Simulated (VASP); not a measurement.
# W3C2 in VASP: relaxation of the atoms with PBE

Aim: the relaxation of the atoms of W3C2 with PBE.

Everything below comes from runs of VASP 6.6.1. Logs are shortened: lines on timing, memory, paths and dates and some standing lists are left out, and cuts for length are marked.

## 1. Starting point

The cell holds a slab with vacuum, 5 atoms: a = 2.923 Å, b = 2.923 Å, c = 20.704 Å, α = 90.00°, β = 90.00°, γ = 120.00°.

The cell was built by a generator and needn't be a form met in nature.

## 2. Relaxation of the atoms, PBE

File INCAR:

```
  ALGO = Normal
  DIPOL = 0.5 0.5 0.500
  EDIFF = 1E-6
  EDIFFG = -0.02
  ENCUT = 520
  GGA = PE
  IBRION = 2
  IDIPOL = 3
  ISIF = 2
  ISMEAR = 1
  KPAR = 2
  LASPH = True
  LCHARG = False
  LDIPOL = True
  LREAL = False
  LWAVE = False
  NELM = 120
  NSW = 90
  PREC = Accurate
  SIGMA = 0.1
```

File KPOINTS:

```
k-points
0
Gamma
  13 13 1
```

File POSCAR:

```
W3C2
1.0
    1.4613884900      2.5311991400      0.0000000000
   -2.9227769700      0.0000000000      0.0000000000
    0.0000000000      0.0000000000     20.7044543700
W C
3 2
Selective dynamics
Direct
    0.0000000000      0.0000000000      0.3622408900  F F F
    0.0000000000      0.0000000000      0.5000000000  T T T
    0.0000000000      0.0000000000      0.6377591100  T T T
    0.6666670000      0.3333330000      0.4311204500  T T T
    0.6666670000      0.3333330000      0.5688795500  T T T
```

Potentials or basis: VASP PAW PBE potentials, release 64 (W_sv, C).

The run is started by

```
> cat potpaw_PBE.64/W_sv/POTCAR potpaw_PBE.64/C/POTCAR > POTCAR
> mpirun -np 2 vasp_std > vasp.out
```

OUTCAR:

```text
EDIFF = 1E-6
   EDIFFG = -0.02
   ENCUT = 520
   GGA = PE
   IBRION = 2
   ISIF = 2
   ISMEAR = 1
   LASPH = True
   LREAL = False
   NELM = 120
   NSW = 90
   PREC = Accurate

 ion  position               nearest neighbor table
   1  0.000  0.000  0.362-   4 2.21   4 2.21   4 2.21   2 2.85
   2  0.000  0.000  0.500-   4 2.21   5 2.21   4 2.21   5 2.21   4 2.21   5 2.21   1 2.85   3 2.85

   3  0.000  0.000  0.638-   5 2.21   5 2.21   5 2.21   2 2.85
   4  0.667  0.333  0.431-   2 2.21   1 2.21   2 2.21   2 2.21   1 2.21   1 2.21
   5  0.667  0.333  0.569-   2 2.21   3 2.21   2 2.21   2 2.21   3 2.21   3 2.21

  LATTYP: Found a hexagonal cell.
 ALAT       =     2.9227770023
 C/A-ratio  =     7.0838296435

  Lattice vectors:

 A1 = (   1.4613884900,   2.5311991400,   0.0000000000)
 A2 = (  -2.9227769700,   0.0000000000,   0.0000000000)
 A3 = (   0.0000000000,   0.0000000000,  20.7044543700)

Analysis of symmetry for initial positions (statically):
=====================================================================
 Subroutine PRICEL returns:
 Original cell was already a primitive cell.

 Routine SETGRP: Setting up the symmetry group for a
 hexagonal supercell.

 Subroutine GETGRP returns: Found 12 space group operations
 (whereof 12 operations were pure point group operations)
 out of a pool of 24 trial point group operations.

The static configuration has the point symmetry D_3h.

Analysis of symmetry for dynamics (positions and initial velocities):
=====================================================================
 Subroutine PRICEL returns:
 Original cell was already a primitive cell.

 Routine SETGRP: Setting up the symmetry group for a
 hexagonal supercell.

 Subroutine GETGRP returns: Found 12 space group operations
 (whereof 12 operations were pure point group operations)
 out of a pool of 24 trial point group operations.

The dynamic configuration has the point symmetry D_3h.

Analysis of constrained symmetry for selective dynamics:
=====================================================================
 Subroutine PRICEL returns:
 Original cell was already a primitive cell.

 Routine SETGRP: Setting up the symmetry group for a
 hexagonal supercell.

 Subroutine GETGRP returns: Found  6 space group operations
 (whereof  6 operations were pure point group operations)
 out of a pool of 24 trial point group operations.

The constrained configuration has the point symmetry C_3v.

 Subroutine INISYM returns: Found  6 space group operations
 (whereof  6 operations are pure point group operations),
 and found     1 'primitive' translations

----------------------------------------------------------------------------------------

                                     Primitive cell

  volume of cell :     153.1743

  direct lattice vectors                    reciprocal lattice vectors
     1.461388490  2.531199140  0.000000000     0.000000000  0.395069666  0.000000000
    -2.922776970  0.000000000  0.000000000    -0.342140372  0.197534834  0.000000000
     0.000000000  0.000000000 20.704454370     0.000000000  0.000000000  0.048298785

  length of vectors
     2.922777002  2.922776970 20.704454370     0.395069666  0.395069671  0.048298785

  position of ions in fractional coordinates (direct lattice)
     0.000000000  0.000000000  0.362240890
     0.000000000  0.000000000  0.500000000
     0.000000000  0.000000000  0.637759110
     0.666667000  0.333333000  0.431120450
     0.666667000  0.333333000  0.568879550

  ion indices of the primitive-cell ions
   primitive index   ion index
                 1           1
                 2           2
                 3           3
                 4           4
                 5           5

----------------------------------------------------------------------------------------

 KPOINTS: k-points

Automatic generation of k-mesh.
 Grid dimensions read from file:
 generate k-points for:   13   13    1

 Generating k-lattice:

  Cartesian coordinates                     Fractional coordinates (reciprocal lattice)
     0.000000000  0.030389974  0.000000000     0.076923077  0.000000000  0.000000000
    -0.026318490  0.015194987  0.000000000     0.000000000  0.076923077  0.000000000
     0.000000000  0.000000000  0.048298785     0.000000000  0.000000000  1.000000000

  Length of vectors
     0.030389974  0.030389975  0.048298785

  Shift w.r.t. Gamma in fractional coordinates (k-lattice)
     0.000000000  0.000000000  0.000000000

 Subroutine IBZKPT returns following result:
 ===========================================

 Found     21 irreducible k-points:

 Following reciprocal coordinates:
            Coordinates               Weight
  0.000000  0.000000  0.000000      1.000000
  0.076923  0.000000  0.000000      6.000000
  0.153846  0.000000  0.000000      6.000000
  0.230769  0.000000  0.000000      6.000000
  0.307692  0.000000  0.000000      6.000000
  0.384615  0.000000  0.000000      6.000000
[... 13 lines left out ...]
  0.384615  0.230769  0.000000      6.000000
  0.307692  0.307692  0.000000      6.000000
   k-points           NKPTS =     21   k-points in BZ     NKDIM =     21   number of bands    NBANDS=     30
   number of dos      NEDOS =    301   number of ions     NIONS =      5
   total plane-waves  NPLWV =  92160
   dimension x,y,z NGX =    24 NGY =   24 NGZ =  160
   dimension x,y,z NGXF=    48 NGYF=   48 NGZF=  320
   ions per type =               3   2
   NGX,Y,Z   is equivalent  to a cutoff of  13.65, 13.65, 12.85 a.u.
   NGXF,Y,Z  is equivalent  to a cutoff of  27.30, 27.30, 25.69 a.u.
 SYSTEM =  unknown system
   PREC   = accura    normal or accurate (medium, high low for compatibility)
   ISTART =      0    job   : 0-new  1-cont  2-samecut
   ICHARG =      2    charge: 1-file 2-atom 10-const
   ISPIN  =      1    spin polarized calculation?
   LNONCOLLINEAR =      F non collinear calculations
   LSORBIT =      F    spin-orbit coupling
   LASPH  =      T    aspherical Exc in radial PAW
   ENCUT  =  520.0 eV  38.22 Ry    6.18 a.u.   5.43  5.43 38.50*2*pi/ulx,y,z
   NELM   =    120;   NELMIN=  2; NELMDL= -5     # of ELM steps
   EDIFF  = 0.1E-05   stopping-criterion for ELM
   LREAL  =      F    real-space projection
   EDIFFG = -.2E-01   stopping-criterion for IOM
   NSW    =     90    number of steps for IOM
   IBRION =      2    ionic relax: 0-MD 1-quasi-New 2-CG
   NFREE  =      1    steps in history (QN), initial steepest desc. (CG)
   ISIF   =      2    stress and relaxation
   ISYM   =      2    0-nonsym 1-usesym 2-fastsym
   POTIM  = 0.5000    time-step for ionic-motion
   TEBEG  =    0.0;   TEEND  =   0.0 temperature during run
   PSTRESS=    0.0 pullay stress
   NELECT =      50.0000    total number of electrons
   NUPDOWN=      -1.0000    fix difference up-down
   EMIN   =  10.00;   EMAX   =-10.00  energy-range for DOS
   EFERMI =   0.00;   METHOD = LEGACY
   ISMEAR =     1;   SIGMA  =   0.10  broadening in eV -4-tet -1-fermi 0-gaus
   EFERMI_NEDOS =   21; number of points for ismear=-14 and -15
   IALGO  =     38    algorithm
   IMIX   =      4    mixing-type and parameters
     AMIX     =   0.40;   BMIX     =  1.00
     AMIX_MAG =   1.60;   BMIX_MAG =  1.00
  volume/ion in A,a.u.               =      30.63       206.73
  Fermi-wavevector in a.u.,A,eV,Ry     =   1.127205  2.130109 17.287441  1.270591
  Thomas-Fermi vector in A             =   2.263890
   LORBIT       =      0    0 simple, 1 ext, 2 COOP (PROOUT), +10 PAW based schemes
   GGA     = PE    functional components
   LHFCALC =     F    Hartree Fock is set to
   AEXX    =    0.0000 exact exchange contribution
   IVDW    =     0    specifies the selected vdW correction
   LEPSILON=     F    determine dielectric tensor
   LRPA    =     F    only Hartree local field effects (RPA)
 conjugate gradient relaxation of ions
 non-spin polarized calculation
 Methfessel and Paxton  Order N= 1 SIGMA  =   0.10
  energy-cutoff  :      520.00
  volume of cell :      153.17
 maximum number of plane-waves:      4193
 NGX is ok and might be reduce to    24
   NGX = 11   NGY = 11   NGZ = 77

--------------------------------------- Ionic step        1  -------------------------------------------

 number of electron      50.0000006 magnetization

 Free energy of the ion-electron system (eV)
  ---------------------------------------------------
  ext. energy  EPLUGINS =         0.00000000
  ---------------------------------------------------
  free energy    TOTEN  =       -54.67462268 eV

  energy without entropy =      -54.67385234  energy(sigma->0) =      -54.67436590

------------------------ aborting loop because EDIFF is reached ----------------------------------------

  FORCE on cell =-STRESS in cart. coord.  units (eV):
  Direction    XX          YY          ZZ          XY          YZ          ZX
  --------------------------------------------------------------------------------------
  -------------------------------------------------------------------------------------
  Total       -5.9619465     -5.9619467     -4.1050990     -0.0000000      0.0000000     -0.0000000
  in kB      -62.3609726    -62.3609743    -42.9386551     -0.0000001      0.0000000     -0.0000000
  external PRESSURE =     -55.8868673 kB  Pullay stress =       0.0000000 kB
[... 293 lines left out ...]
  FREE ENERGIE OF THE ION-ELECTRON SYSTEM (eV)
  ---------------------------------------------------
  free  energy   TOTEN  =       -54.7485958579 eV

  energy  without entropy=      -54.7484564818  energy(sigma->0) =      -54.74854940

 dipolmoment           0.000000      0.000000      0.000348 electrons x Angstroem

--------------------------------------- Ionic step        9  -------------------------------------------

 number of electron      50.0000004 magnetization

 dipolmoment           0.000000      0.000000     -0.000110 electrons x Angstroem

 Free energy of the ion-electron system (eV)
  ---------------------------------------------------
  ext. energy  EPLUGINS =         0.00000000
  ---------------------------------------------------
  free energy    TOTEN  =       -54.74873014 eV

  energy without entropy =      -54.74865019  energy(sigma->0) =      -54.74870349

 E-fermi :   1.3596     XC(G=0):  -6.2068

 val. band max:        1.3547787102   @ k =   0.4615   0.0769   0.0000
 cond. band min:       1.3955141381   @ k =   0.1538   0.0000   0.0000
 fundamental gap:      0.0407354278
 Fermi energy:         1.3596173281

 k-point     1 :       0.0000    0.0000    0.0000
  band No.  band energies     occupation
      1     -73.1916      2.00000
      2     -72.8542      2.00000
      3     -72.8526      2.00000
      4     -37.7679      2.00000
      5     -37.3127      2.00000
      6     -37.1216      2.00000
[... 682 lines left out ...]
     29       4.4767      0.00000
     30       4.5313      0.00000

------------------------ aborting loop because EDIFF is reached ----------------------------------------

 vacuum level on the upper side and lower side of the slab       (xc-potential included)        -0.011        -0.009

  FORCE on cell =-STRESS in cart. coord.  units (eV):
  Direction    XX          YY          ZZ          XY          YZ          ZX
  --------------------------------------------------------------------------------------
  -------------------------------------------------------------------------------------
  Total       -4.9772145     -4.9772146     -0.0897928     -0.0000000      0.0000000      0.0000000
  in kB      -52.0608381    -52.0608396     -0.9392176     -0.0000001      0.0000000      0.0000000
  external PRESSURE =     -35.0202984 kB  Pullay stress =       0.0000000 kB
[... 20 lines left out ...]
  FREE ENERGIE OF THE ION-ELECTRON SYSTEM (eV)
  ---------------------------------------------------
  free  energy   TOTEN  =       -54.7487301434 eV

  energy  without entropy=      -54.7486501927  energy(sigma->0) =      -54.74870349

 reached required accuracy - stopping structural energy minimisation

 vacuum level on the upper side and lower side of the slab         6.216         6.218
```

It took 4.3 min on 2 MPI ranks of Intel Xeon 6975P-C (Granite Rapids), shared host; peak memory 0.33 GiB.

Results:

- Free energy: -54.7487 eV
- Energy gained by relaxing: 14.8 meV/atom
- Ionic steps: 9
- Band gap on the k mesh: none (metal or under the smearing width)

Step by step:
```
step  energy change (eV)  largest force (eV/Å)  pressure (GPa)
   1              0.0000                1.1136           -5.59
   2             -0.0492                0.7844           -4.43
   3             -0.0517                0.8503           -4.66
   4             -0.0600                0.5526           -4.55
   5             -0.0614                0.3700           -4.47
   6             -0.0680                0.2183           -4.20
   7             -0.0708                0.2398           -3.88
   8             -0.0740                0.0394           -3.58
   9             -0.0741                0.0138           -3.50
```

Final structure:
```xyz
5
Lattice="1.4614 2.5312 0.0000 -2.9228 0.0000 0.0000 0.0000 0.0000 20.7045" Properties=species:S:1:pos:R:3 pbc="T T T"
W     0.0000    0.0000    7.5000
W     0.0000    0.0000   10.3013
W     0.0000    0.0000   13.1027
C     0.0000    1.6875    8.8585
C     0.0000    1.6875   11.7449
```

Levels at points of the mesh, in eV from the Fermi level:
```
           k point  band 23  band 24  band 25  band 26  band 27  band 28
(0.00, 0.00, 0.00)    -1.04    -0.67    -0.67    -0.15    -0.15     0.92
```
